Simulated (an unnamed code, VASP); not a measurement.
One calculation of InGa3N, two programs

```
In Ga N
1.0
     4.46008    0.00000    0.00000
     0.00000    4.46008    0.00000
     0.00000    0.00000    4.46008
In Ga N
1 3 1
Direct
  0.00000 0.00000 0.00000
  0.50000 0.50000 0.00000
  0.00000 0.50000 0.50000
  0.50000 0.00000 0.50000
  0.50000 0.50000 0.50000
```

The cell comes from a database or a generator and needn't be the stable form of this composition.

Alike in both runs: functional PBE; k mesh 8 × 8 × 8; occupations gaussian, width 0.1 eV; no spin polarisation.

The unnamed code relaxed the structure, and its values are those at the end. VASP's run is a single point on that final structure, the one shown.

```csv
,VASP,unnamed code
version,VASP 6.6.1,unnamed code
potentials or method,"VASP PAW PBE potentials, release 64 (In_d, Ga_d, N)","scalar-relativistic, plane waves, PAW"
plane-wave cutoff (eV),520,420
valence electrons in the cell,57,57
```

```csv
,VASP,unnamed code,unnamed code less VASP
gap on the k mesh at the Fermi level (eV),none,none,-
pressure (GPa),0.2,0.0,-0.15
```

A gap of «none» marks a metal or a gap that the smearing closes. With one functional, cell and mesh, what is left measures potentials, basis and numerics.
